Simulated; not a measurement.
## InGaPb3: competing structures

All numbers below come from DFT PBE, scalar-relativistic, plane waves, PAW. All cells share a 420 eV cutoff and Γ-centred k meshes spaced at most about 0.3 Å⁻¹ (about 0.25 or finer for metals, 2π included). No spin polarisation.

Formation energies are uncorrected and refer to the elements' standard structures at the same level.

Temperature and zero-point effects are left out. Larger cells and other orderings weren't all tried, so the list isn't exhaustive. Spin–orbit coupling, which can matter for Pb, is left out.

Invented guesses were relaxed alike, and ends that match in structure were merged. ΔE counts from the first row. Coordination counts all near atoms (those within 1.25 times the shortest distance at each site; a plus sign parts nearer from farther groups). The ends were matched against large subsets of the Crystallography Open Database and the Materials Project, so a missing match doesn't prove that a structure is unreported.

```
#         reached from             type and space group  atoms  Å³/atom         coordination  ΔE (meV/atom)  gap on mesh (eV)  in databases
1    CsGeI3 type (R3m)                    R3m (No. 160)      5     33.8   In 1+6, Ga 4, Pb 7              0              0.00      no match
2  GdBPd3 type (Pm-3m)  antiperovskite, Pm-3m (No. 221)      5     34.7  In 12+8, Ga 6, Pb 2            106              0.00      no match
3  CdNi3N type (Pm-3m)  antiperovskite, Pm-3m (No. 221)      5     39.8  In 6, Ga 12+8, Pb 2            340              0.00      no match
```

The lowest: Space group R3m (No. 160), trigonal, a = 9.631 Å, c = 6.305 Å. Around In lie 1 Ga at 2.71 Å and 6 Pb at 3.12–3.25 Å; Ga is surrounded by 1 In at 2.71 Å and 3 Pb at 2.84 Å; Pb has 1 Ga at 2.84 Å, 2 In at 3.12–3.25 Å and 4 Pb at 3.53 Å. Its energy over the elements is +0.23 eV/atom. A positive value: parting into the elements would lower its energy. An observed structure of this formula, if there is one, may be missing.

```cif
data_structure
_symmetry_space_group_name_H-M 'P 1'
_symmetry_Int_Tables_number 1
_cell_length_a 5.9444
_cell_length_b 5.9444
_cell_length_c 5.9444
_cell_angle_alpha 108.211
_cell_angle_beta 108.211
_cell_angle_gamma 108.211
_cell_volume 168.82
loop_
_atom_site_label
_atom_site_type_symbol
_atom_site_fract_x
_atom_site_fract_y
_atom_site_fract_z
_atom_site_occupancy
In1 In 0.63033 0.63033 0.63033 1
Ga1 Ga 0.05998 0.05998 0.05998 1
Pb1 Pb 0.43702 0.99768 0.43702 1
Pb2 Pb 0.43702 0.43702 0.99768 1
Pb3 Pb 0.99768 0.43702 0.43702 1
```

The second: Space group Pm-3m (No. 221), cubic, a = 5.580 Å. In is surrounded by 12 Pb at 3.95 Å; Ga is surrounded by 6 Pb at 2.79 Å; around Pb lie 2 Ga at 2.79 Å, 4 In at 3.95 Å and 8 Pb at 3.95 Å. Counting all near atoms, the first has In 1+6, Ga 4, Pb 7 and the second has In 12+8, Ga 6, Pb 2. Cells relaxed within their symmetry can be saddle points.

```cif
data_structure
_symmetry_space_group_name_H-M 'P 1'
_symmetry_Int_Tables_number 1
_cell_length_a 5.5799
_cell_length_b 5.5799
_cell_length_c 5.5799
_cell_angle_alpha 90.000
_cell_angle_beta 90.000
_cell_angle_gamma 90.000
_cell_volume 173.73
loop_
_atom_site_label
_atom_site_type_symbol
_atom_site_fract_x
_atom_site_fract_y
_atom_site_fract_z
_atom_site_occupancy
In1 In 0.50000 0.50000 0.50000 1
Ga1 Ga 0.00000 0.00000 0.00000 1
Pb1 Pb 0.00000 0.00000 0.50000 1
Pb2 Pb 0.50000 0.00000 0.00000 1
Pb3 Pb 0.00000 0.50000 0.00000 1
```

Some structure types and database cells were kept out of the candidates from the start, so a known form may be missing.
